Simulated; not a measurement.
Input

```yaml
crystal:
  lattice:
    - [2.7487302094, 0.0, 0.0]
    - [-1.3743651047, 2.3804701895, 0.0]
    - [0.0, 0.0, 4.4349496129]
  atoms:
    - { symbol: Re, position: [0.3333333333, 0.6666666667, 0.25] }
    - { symbol: Re, position: [0.6666666667, 0.3333333333, 0.75] }
hamiltonian:
  xc: rpbe
  pseudopotentials:
    kind: paw
    paw:
      Re: "pseudopotentials/Re.paw"
basis:
  ecutwfc: 420
  fft_grid_basis: typed
kpoints:
  mp_grid: { grid: [21, 21, 12], shift: [0, 0, 0] }
magnetization:
  spin_polarized: false
scf:
  occupations: { method: fermi_dirac, width: 0.1 }
output:
  stress: true
```

Output

```
Engine: dft, x86_64-unknown-linux-gnu
Pseudopotentials: kind: paw
Pseudopotential: Re, paw, valence charge 15, recommended cutoff 420 eV (normal) 
Functional definition: RPBE
  parameter kappa = 0.804
  parameter beta = 0.06672455060314922
  exchange = rpbe_x(kappa = kappa, mu = beta*pi^2/3)
  correlation = pbe_c(beta = beta)
Crystal: 2 atoms, lattice volume = 29.019 Å³
Basis set: ecut = 420 eV, 573 PW (Γ)
Bands: 19, of which v1, the nominal top of the filled ones, is band 15 counted from 1 (14 counted from 0)
Symmetry: 24 space group operations
Space group: P63/mmc (ITA 194), of the structure as read, at distance tolerance 3.1e-5 Å
k-points: 336 of 5292
Non-local potential: Re, projectors of the file, l = 0: 3, l = 1: 2, l = 2: 2, l = 3: 1
PAW form: soft (Blöchl's): semilocal exchange-correlation on the pseudo side does not see the compensation charge
PAW frozen core: Re, regenerated for the run's functional, and the local potential with it (the file was generated under x = pbe(κ = 0.804, μ = 0.2195149727645171), c = pbe(β = 0.06672455060314922))
PAW one-centre angular grid: Re, 590 points (default); XC on 64 Gauss nodes
Initial density: superposition of atomic densities (neutral atoms: chi_scale 0, normalization atom), corrected by the library's trained network
Initial wavefunctions: pseudopotential atomic-orbital guess
Functional: x = rpbe, c = pbe(β = 0.06672455060314922)
SCF iter   1: F=—  HF=-21761.985794 eV  |F-HF|=—  |Δ(HF+E_count)|=         —  Δρ=7.89e-3  dr2=6.14e-3  ethr=1.77e-3  ⟨swp⟩=5.2  Hψ=28443  notcnv=0
SCF iter   2: F=—  HF=-21761.988567 eV  |F-HF|=—  |Δ(HF+E_count)|=   2.77e-3  Δρ=4.72e-3  dr2=2.29e-3  ethr=2.05e-5  ⟨swp⟩=1.4  Hψ=9702  notcnv=0
SCF iter   3: F=—  HF=-21761.989867 eV  |F-HF|=—  |Δ(HF+E_count)|=   1.30e-3  Δρ=2.42e-4  dr2=5.95e-6  ethr=7.64e-6  ⟨swp⟩=2.1  Hψ=8789  notcnv=0
SCF iter   4: F=—  HF=-21761.989869 eV  |F-HF|=—  |Δ(HF+E_count)|=   2.09e-6  Δρ=4.72e-5  dr2=3.19e-7  ethr=1.98e-8  ⟨swp⟩=2.1  Hψ=10619  notcnv=0
iter 5 did not close the SCF: its close was put off for the readings that it lacked (scf_convergence_deferred on its scf_iter line)
SCF iter   5: F=-21761.989869 eV  HF=-21761.989869 eV  |F-HF|=4.22e-9  |Δ(HF+E_count)|=   1.17e-8  Δρ=8.85e-6  dr2=1.41e-8  ethr=1.06e-9  ⟨swp⟩=2.9  Hψ=12011  notcnv=0
SCF iter   6: F=-21761.989869 eV  HF=-21761.989869 eV  |F-HF|=1.38e-10  |Δ(HF+E_count)|=   1.08e-9  Δρ=2.66e-6  dr2=5.90e-10  ethr=4.69e-11  ⟨swp⟩=2.0  Hψ=21352  notcnv=0
SCF 1 converged in 6 iterations: F = -21761.989869 eV  dr2 = 5.90e-10
SCF converged after 6 iterations
Free energy (F): -21761.989869 eV
Harris-Foulkes:  -21761.989869 eV  (|F-HF|=1.38e-10)
Internal energy: -21761.936396 eV  (E = F + TS)
E sigma→0 (E₀):  -21761.963132 eV
Entropy (-TS):   -0.053473 eV (-26.736 meV/atom)
Fermi energy:    24.464638 eV
--- Per-component energies (eV) ---
  E_band       = -129.545772
  E_kinetic    = 1085.133039
  E_local      = -1490.529783  (includes V_loc(G=0)·N_el)
  E_nonlocal   = 95.369093
  E_hartree    = 537.625214
  E_xc         = -809.962207
  E_vxc        = -609.077633  (∫ρ·V_xc dr)
  E_paw        = -17343.100763  (= ΣΔE_a)
  E_vpaw       = -285.690730  (= ΣTr[D̂ρ^β])
  E_aug_tail   = -0.000149  (compensation charges beyond the density's cutoff)
  E_ewald      = -3836.434490
  E_core_change = -0.036350  (= ΣΔE_core)
  E_smearing   = -0.053473  (= −TS)
  E_closure    = -0.000000  (closes the sum)
  Σ components = -21761.989869   (vs F -21761.989869, Δ=0.00e0)
--- Stress (GPa, compression-positive) ---
       15.668746       0.000000       0.000000
        0.000000      15.668746       0.000000
        0.000000       0.000000      15.994138
  P = ⅓ Tr σ = 15.7772 GPa (157.772 kbar)
```

A run of the RPBE equation of state behind this (2 atoms in its input) took 1.4 s of wall time on 4 threads (processor not recorded). The program was a development build.
